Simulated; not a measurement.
# Pressure against volume in SrAlGeH

The cell was relaxed from a distorted copy of a database structure.

Level of theory: DFT PBE, scalar-relativistic, plane waves, PAW. The final run on the 4-atom cell used 420 eV, a Γ-centred 6×6×6 mesh, 0.02 eV smearing and no spin polarisation.

```
Sr Al Ge H
1.0
     4.27091    0.00000    0.00000
    -2.13545    3.69872    0.00000
     0.00000    0.00000    4.97556
Sr Al Ge H
1 1 1 1
Direct
  0.00000 0.00000 0.00213
  0.33333 0.66667 0.45834
  0.66667 0.33333 0.56175
  0.33333 0.66667 0.10698
```

The cell was set to several volumes, with shape and atoms relaxed at each where symmetry leaves them free. Pressure is positive in compression, and energies count from the lowest row.

| row | V (Å³/atom) | P (GPa) | ΔE (meV/atom) | gap on mesh (eV) |
| --- | --- | --- | --- | --- |
| 1 | 17.292 | 6.96 | 46.5 | 0.55 |
| 2 | 17.881 | ? | ? | ? |
| 3 | 18.471 | 3.01 | 10.4 | 0.64 |
| 4 | 19.060 | 1.38 | 2.4 | 0.68 |
| 5 | 19.650 | -0.04 | 0.0 | 0.72 |
| 6 | 20.239 | -1.28 | 2.5 | 0.75 |
| 7 | 20.829 | -2.37 | 9.2 | 0.77 |
| 8 | 21.615 | -3.61 | 24.0 | 0.74 |

Q: Find B = −V·ΔP/ΔV from rows 4 and 6 and from rows 1 and 3, and from the two its slope B′ and its value B0 at zero pressure.

A: Rows 4 and 6 give −(19.060 + 20.239)/2 × (-1.28 − (1.38))/(20.239 − 19.060) = 44.3 GPa at a mean pressure of 0.05 GPa. Rows 1 and 3 give −(17.292 + 18.471)/2 × (3.01 − (6.96))/(18.471 − 17.292) = 59.9 GPa at a mean pressure of 4.98 GPa. So B′ = (59.9 − 44.3)/(4.98 − (0.05)) = 3.16 and B0 = 44.3 − 3.16 × (0.05) = 44.1 GPa. A third-order Birch–Murnaghan fit to all the energies gives B0 = 44.3 GPa and B′ = 3.4.

Q: Estimate the pressure and energy of row 2.

A: From row 5, V0 = 19.650 × (1 + (-0.04)/44.1) = 19.632 Å³/atom. Murnaghan's form P = (B0/B′)·[(V0/V)^B′ − 1] gives (44.1/3.16) × [(19.632/17.881)^3.16 − 1] = 4.79 GPa; the computed pressure is 4.86 GPa, so the estimate is off by -0.07 GPa. The work of compression from row 3, with the mean of the two pressures, gives ΔE = 10.4 + (4.79 + 3.01)/2 × (18.471 − 17.881)/160.2 × 1000 = 24.8 meV/atom (1 eV/Å³ = 160.2 GPa); the computed value is 24.9 meV/atom.

Q: Fit the gap against pressure through the other rows and estimate it at the computed pressure of row 2.

A: Over the 7 rows the mean pressure is 0.5786 GPa and the mean gap is 0.693 eV. The sums of products of deviations are S_xx = 77.35 and S_xy = -1.598, so the slope is -1.598/77.35 = -0.02066 (r = -0.96, rms misfit 0.02 eV). At 4.86 GPa the line gives 0.693 + (-0.02066) × (4.86 − 0.5786) = 0.60 eV. The computed value is 0.59 eV, so the line is off by +0.01 eV, less than the largest miss among the fitted rows (0.04 eV). The rows follow a line poorly: the gap bends, or the lowest transition changes along the series.

Kohn–Sham gaps at this level usually fall short of measured ones. All volumes keep the k mesh of the relaxed cell. A structure relaxed within its symmetry needn't be a true minimum.

Wall-clock times with 4 atoms in the input, where recorded: PBE cell relaxation, 26 s; PBE fixed-volume relaxation (7 runs), 24 to 34 s each. They ran on one thread of Intel Xeon at 2.7 GHz. Launch command: `dft run input.yaml --threads 1 --pin off --max-ram 2560MiB --backend cpu --events-out ev --progress --plain --runs-dir out`. The times give a sense of scale, and aren't a controlled comparison. The hosts were shared, so the times are rough. The program was a development build.
